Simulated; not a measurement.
## ThP: single point, PBE (computed with an electronic-structure code, plane waves, PAW)

Command:

```bash
dft run input.yaml --threads 4 --pin off --max-ram 6144MiB --backend cpu --events-out ev --progress --plain --runs-dir out
```

The input:

```yaml
crystal:
  lattice:
    - [0.0, 2.9135002735, 2.9135002735]
    - [2.9135002735, 0.0, 2.9135002735]
    - [2.9135002735, 2.9135002735, 0.0]
  atoms:
    - { symbol: Th, position: [0.5, 0.5, 0.5] }
    - { symbol: P, position: [0.0, 0.0, 0.0] }
basis:
  ecutwfc: 420
  ecutrho_ratio: 4
kpoints:
  mp_grid: { grid: [8, 8, 8] }
hamiltonian:
  xc: pbe
scf:
  occupations: { method: gaussian, width: 0.05 }
output:
  forces: true
  stress: true
  eigenvalues: true
```

What does this run give?

gap on the mesh zero (metallic on this mesh); pressure 1.8 GPa.

Output (shortened):

```
Engine: dft, aarch64-unknown-linux-gnu
Crystal: 2 atoms, lattice volume = 49.462 Å³
Basis set: ecut = 420 eV, 941 PW (Γ), exchange–correlation on 60×60×60 points (8 copies of the dense FFT grid, shifted against one another)
Bands: 13, of which v1, the nominal top of the filled ones, is band 9 counted from 1 (8 counted from 0)
Symmetry: 48 space group operations
Space group: Fm-3m (ITA 225), of the structure as read, at distance tolerance 3.7e-5 Å
k-points: 29 of 512
Initial wavefunctions: pseudopotential atomic-orbital guess
Functional: x = pbe(κ = 0.804, μ = 0.2195149727645171), c = pbe(β = 0.06672455060314922)
[…]
iter 5 did not close the SCF: its close was put off for the readings that it lacked (scf_convergence_deferred on its scf_iter line)
SCF iter   5: F=-13992.485886 eV  HF=-13992.485886 eV  |F-HF|=3.38e-8  |Δ(HF+E_count)|=   3.74e-7  Δρ=1.43e-5  dr2=2.68e-8  ethr=7.56e-9  ⟨swp⟩=2.0  Hψ=497  notcnv=0  defer=4
SCF iter   6: F=-13992.485886 eV  HF=-13992.485886 eV  |F-HF|=8.73e-11  |Δ(HF+E_count)|=   3.89e-8  Δρ=3.23e-6  dr2=1.75e-9  ethr=1.58e-10  ⟨swp⟩=5.4  Hψ=1995  notcnv=0
SCF 1 converged in 6 iterations: F = -13992.485886 eV  dr2 = 1.75e-9
  greatest PAW one-centre occupation: 0.978 electrons in one spin orbital (limit 2), on the Th atom at site 0 (counted from 0), in its partial waves of l = 0
SCF converged after 6 iterations
Free energy (F): -13992.485886 eV
Harris-Foulkes:  -13992.485886 eV  (|F-HF|=8.73e-11)
Internal energy: -13992.484129 eV  (E = F + TS)
E sigma→0 (E₀):  -13992.485008 eV
Entropy (-TS):   -0.001756 eV (-0.878 meV/atom)
Fermi energy:    13.157734 eV
--- Forces (eV/Å), atoms counted from 1 ---
  atom   1  Th     0.00000000    -0.00000000     0.00000000
  atom   2  P     -0.00000000     0.00000000    -0.00000000
--- Stress (GPa, compression-positive) ---
        1.842475       0.000000      -0.000000
        0.000000       1.842475      -0.000000
       -0.000000      -0.000000       1.842475
  P = ⅓ Tr σ = 1.8425 GPa (18.425 kbar)
```

Time: 0.53 s on 4 threads of Arm Neoverse V1, on a shared host, peak memory 0.33 GiB.

Caveats: spin–orbit coupling is left out; the cell was built from a structure type's sites at the measured volume.
